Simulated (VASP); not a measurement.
Set up this calculation in VASP 6.6.1, as the native input.

- Task: relaxation of the atoms
- Functional: PBEsol
- Potentials or basis: VASP PAW PBE potentials, release 64 (P)
- Cutoff: 520 eV
- k mesh: 1 × 1 × 1
- Occupations: gaussian, width 0.02 eV
- Spin: no spin polarisation
- Further INCAR settings: ALGO = Normal; EDIFF = 1e-07; ISYM = 0; IBRION = 2; EDIFFG = -0.005; NSW = 90

The structure of P4 lies in POSCAR:

```
P
1.0
   12.0000000000      0.0000000000      0.0000000000
    0.0000000000     12.5000000000      0.0000000000
    0.0000000000      0.0000000000     13.0000000000
P
4
Direct
    0.5651130000      0.5625080000      0.5601040000
    0.5651130000      0.4374920000      0.4398960000
    0.4348870000      0.5625080000      0.4398960000
    0.4348870000      0.4374920000      0.5601040000
```

These files were run (other wordings do the same):

INCAR

```
SYSTEM = P
PREC = Accurate
ENCUT = 520
EDIFF = 1E-7
ISMEAR = 0
SIGMA = 0.02
LREAL = .False.
LASPH = .True.
NELM = 100
ALGO = Normal
ISIF = 2
LWAVE = .False.
LCHARG = .False.
GGA = PS
IBRION = 2
NSW = 90
EDIFFG = -0.005
ISYM = 0
```

KPOINTS

```
regular mesh
0
Gamma
  1 1 1
  0 0 0
```

Potentials or basis: VASP PAW PBE potentials, release 64 (P).

Launch:

```console
$ cat potpaw_PBE.64/P/POTCAR > POTCAR
$ mpirun -np 1 vasp_std > vasp.out
```

Results of the run:

- Energy gained by relaxing: 2.1 meV/atom
- Ionic steps: 3
- Gap between the frontier levels: 4.99 eV

Run time: 9.5 min on 1 thread of Intel(R) Xeon(R) Platinum 8559C (Emerald Rapids), with other jobs on the host, peak memory 1.4 GiB.
